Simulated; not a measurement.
This is a single-point calculation with a PAW code on In3BAs4 as one 8-atom ordering (P-4m2) on the zincblende lattice; the level of theory is r2SCAN. Cell and atoms come from a relaxation with r2SCAN.

Input file:
```yaml
crystal:
  lattice:
    - [4.0372536089, 0.0, 0.0]
    - [0.0, 4.0372536089, 0.0]
    - [0.0, 0.0, 11.983316953]
  atoms:
    - { symbol: B, position: [0.0, 0.0, 0.0] }
    - { symbol: As, position: [0.0, 0.5, 0.0898581997] }
    - { symbol: In, position: [0.5, 0.5, 0.2279948666] }
    - { symbol: As, position: [0.5, 0.0, 0.3638407249] }
    - { symbol: In, position: [0.0, 0.0, 0.5] }
    - { symbol: As, position: [0.0, 0.5, 0.6361592751] }
    - { symbol: In, position: [0.5, 0.5, 0.7720051334] }
    - { symbol: As, position: [0.5, 0.0, 0.9101418003] }
kpoints:
  mp_grid: { grid: [6, 6, 2] }
  band_path:
    path:
      - [0.0, 0.0, 0.0]
      - [0.0, 0.5, 0.0]
      - [0.5, 0.5, 0.0]
      - [0.0, 0.0, 0.5]
      - [0.0, 0.5, 0.5]
      - [0.5, 0.5, 0.5]
    npoints: 1
hamiltonian:
  xc: r2scan
scf:
  occupations: { method: fermi_dirac, width: 0.02 }
  n_extra_bands: 6
output:
  forces: true
  stress: true
  eigenvalues: true
  write_density: true
  write_potential: true
  elf: true
  volumetric_format: npy
```

Command: `dft run input.yaml --threads 4 --pin off --max-ram 6451MiB --backend cpu --events-out ev --progress --plain --runs-dir out`. Wall time 18 s on 4 threads of Arm Neoverse V1, on a shared host, load about 1.6 per core; peak host memory 0.93 GiB.

The log, with set-up remarks and timings taken out:
```
scf.n_extra_bands = 6 over 51 filled bands (N_el = 102.0): the run solves 57 bands
Pseudopotential: B, paw, valence charge 3, recommended cutoff 500 eV (meta_gga)
Pseudopotential: As, paw, valence charge 15, recommended cutoff 500 eV (meta_gga)
Pseudopotential: In, paw, valence charge 13, recommended cutoff 500 eV (meta_gga)
Functional definition: r2SCAN
Crystal: 8 atoms, lattice volume = 195.321 Å³
Basis set: ecut = 500 eV, 5019 PW (Γ)
Symmetry: 8 space group operations
Space group: P-4m2 (ITA 115)
k-points: 20 of 72
SCF iter   1: HF=-36450.849792 eV  Δρ=7.44e-3  dr2=2.13e-1
SCF iter   2: HF=-36450.929510 eV  Δρ=6.99e-3  dr2=3.37e-1
SCF iter   3: HF=-36450.853379 eV  Δρ=7.48e-4  dr2=1.27e-3
SCF iter   4: HF=-36450.853343 eV  Δρ=3.41e-4  dr2=2.06e-4
SCF iter   5: HF=-36450.853281 eV  Δρ=7.25e-5  dr2=2.85e-5
SCF iter   6: HF=-36450.853256 eV  Δρ=2.08e-5  dr2=5.14e-6
SCF iter   7: HF=-36450.853255 eV  Δρ=7.43e-6  dr2=1.28e-7
SCF iter   8: HF=-36450.853255 eV  Δρ=2.28e-6  dr2=1.19e-8
SCF 1 converged in 8 iterations: F = -36450.853255 eV  dr2 = 1.19e-8
Free energy (F): -36450.853255 eV
Internal energy: -36450.852347 eV  (E = F + TS)
E sigma→0 (E₀):  -36450.852801 eV
Entropy (-TS):   -0.000908 eV (-0.114 meV/atom)
Fermi energy:    8.298388 eV
--- Forces (eV/Å), atoms counted from 1 ---
  atom   1  B       0.00000      0.00000      0.00000
  atom   2  As      0.00000      0.00000    -0.00066
  atom   3  In      0.00000      0.00000      0.00102
  atom   4  As      0.00000      0.00000    -0.00012
  atom   5  In      0.00000      0.00000      0.00000
  atom   6  As      0.00000      0.00000      0.00012
  atom   7  In      0.00000      0.00000    -0.00102
  atom   8  As      0.00000      0.00000      0.00066
--- Stress (GPa, compression-positive) ---
       -0.004392       0.000000       0.000000
        0.000000      -0.004392       0.000000
        0.000000       0.000000      -0.008690
  P = ⅓ Tr σ = -0.0058 GPa (-0.058 kbar)
--- Band table (eV; the first three rows and the last of 20) ---
  k-point 0: bands = […, 6.5072, 7.0199, 7.0199, 7.5880, 8.1427, 8.2991, 8.2991, 9.0227, 9.6107, 10.6335, …]
  k-point 1: bands = […, 6.3306, 6.3306, 7.4756, 7.4756, 7.9393, 7.9393, 8.8923, 8.9088, 10.3062, 10.7098, …]
  k-point 2: bands = […, 6.3120, 6.4941, 6.6529, 7.1289, 7.3178, 8.1832, 8.8860, 9.9133, 10.4471, 11.0209, …]
  k-point 19: bands = […, 4.7846, 4.7846, 5.0408, 5.1505, 5.1505, 5.3388, 10.4671, 10.4671, 10.6834, 10.7194, …]
```

The rows of the band table are 0: (0, 0, 0) = Γ, 1: (0, 0, -1/2) = Z, 2: (0, 1/6, 0), 19: (-1/2, -1/2, -1/2) = A.

The file bands.tsv (bands near the Fermi energy, numbered from 0, rounded):
```tsv
# k_distance	band_46	band_47	band_48	band_49	band_50	band_51	band_52	band_53	band_54
# fermi_ev = 8.298388
# [0, 0, 0] at k_distance = 0.000000
# [0, 0.5, 0] at k_distance = 0.778151
# [0.5, 0.5, 0] at k_distance = 1.556302
# [0, 0, 0.5] at k_distance = 2.687570
# [0, 0.5, 0.5] at k_distance = 3.465721
# [0.5, 0.5, 0.5] at k_distance = 4.243872
# levels_relative_to = fermi_ev
0.000	-1.279	-1.279	-0.710	-0.156	0.001	0.001	0.724	1.312	2.335
0.778	-1.556	-1.488	-0.992	-0.822	-0.803	0.083	1.169	2.018	3.640
1.556	-3.634	-3.135	-2.981	-2.981	-2.712	1.420	1.420	1.556	1.961
2.688	-1.968	-0.823	-0.823	-0.359	-0.359	0.594	0.610	2.008	2.411
3.466	-2.530	-2.214	-0.986	-0.822	-0.811	0.445	2.042	2.313	2.466
4.244	-3.514	-3.258	-3.148	-3.148	-2.960	2.169	2.169	2.385	2.421
```
In order the rows are Γ, X, M, Z, R, A.

Planar averages along the third cell vector, from rho_z.tsv and v_z.tsv (valence density with its augmentation; electrostatic potential energy of an electron, of which only differences have a meaning):
```tsv
z (Å)	ρ (e/Å³)	v_es (eV)
0.00	0.227	4.47
0.40	0.279	4.89
0.80	0.746	7.16
1.20	1.018	7.91
1.46	0.515	7.11
1.86	0.229	6.25
2.26	0.403	4.32
2.66	0.732	2.80
3.06	0.537	3.58
3.46	0.253	5.81
3.86	0.366	6.90
4.26	1.043	8.23
4.53	0.942	8.08
4.93	0.305	6.71
5.33	0.275	5.51
5.73	0.598	3.28
6.12	0.702	2.89
6.52	0.353	4.74
6.92	0.245	6.41
7.32	0.681	7.63
7.59	1.097	8.31
7.99	0.556	7.37
8.39	0.238	6.24
8.79	0.411	4.32
9.19	0.734	2.80
9.59	0.530	3.58
9.99	0.246	5.85
10.39	0.339	6.71
10.65	0.773	7.57
11.05	0.994	7.70
11.45	0.354	5.58
11.85	0.232	4.46
```

r2SCAN gives a gap of zero: filled and empty bands touch at Γ. The gap is the least over the mesh and the extra points. The mean stress is close to zero (-0.01 GPa).

The cell comes from a prototype generator: it can be a known phase or a hypothetical one. Spin polarisation is off.

Spin-orbit coupling is left out, which matters wherever the heavy atoms make up the band edges.
